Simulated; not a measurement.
All numbers below come from DFT PBE, scalar-relativistic, plane waves, PAW. Settings: cutoff 420 eV, Γ-centred meshes spaced at most about 0.3 Å⁻¹, and about 0.25 Å⁻¹ or finer for metals (2π included), Gaussian smearing. No spin polarisation.

Temperature and zero-point effects are left out.

Two relaxed structures of InGa3As2:

A.

```
In Ga As
1.0
     2.61633    1.51054    5.82231
    -2.61633    1.51054    5.82231
     0.00000   -3.02108    5.82231
In Ga As
1 3 2
Direct
  0.50000 0.50000 0.50000
  0.00000 0.50000 0.50000
  0.50000 0.00000 0.50000
  0.50000 0.50000 0.00000
  0.81456 0.81456 0.81456
  0.18544 0.18544 0.18544
```

B.

```
In Ga As
1.0
     3.32841    0.00000    0.00000
     0.00000    3.32841    0.00000
     0.00000    0.00000   11.29799
In Ga As
1 3 2
Direct
  0.00000 0.00000 0.00000
  0.50000 0.50000 0.19330
  0.50000 0.50000 0.50000
  0.50000 0.50000 0.80670
  0.00000 0.00000 0.33017
  0.00000 0.00000 0.66983
```

Question: Which would you expect to be lower, and how large is the difference?

Answer: B is lower, by 142 meV/atom. A has space group R-3m (No. 166), 23.0 Å³/atom and no gap on its mesh; B has space group P4/mmm (No. 123), 20.9 Å³/atom and no gap. Counting As atoms around Ga and In (those within 1.25 times the shortest such distance or 1.15 times the sum of covalent radii, 1.27 where that leaves under three; the shortest distance is added where it exceeds 1.18 times the sum of covalent radii; a slash parts the counts of unlike sites), A has In 6, Ga 2 from 3.0 Å and B has In 2 from 3.7 Å, Ga 4/8 from 3.0 Å. The denser one is the lower, and pressure would at first widen the difference. Even the lower one lies +0.11 eV/atom against the reference forms of the elements (uncorrected), so neither is stable at this level. In A, In is surrounded by 6 As at 3.04 Å and 6 Ga at 3.28 Å; around Ga lie 4 Ga at 2.62 Å, 2 As at 2.99 Å and 2 In at 3.28 Å; around As lie 3 Ga at 2.99 Å, 3 In at 3.04 Å and 3 As at 3.09 Å. In B, In is surrounded by 8 Ga at 3.21 Å, 4 In at 3.33 Å and 2 As at 3.73 Å; Ga on a site of symmetry 4mm has 4 As at 2.82 Å, 4 In at 3.21 Å and 5 Ga at 3.33–3.47 Å; As is surrounded by 4 Ga at 2.82 Å, 4 Ga at 3.04 Å, 4 As at 3.33 Å and 1 In at 3.73 Å; 1 more site not described. Both come from invented guesses.

Cells relaxed within their symmetry can be saddle points.
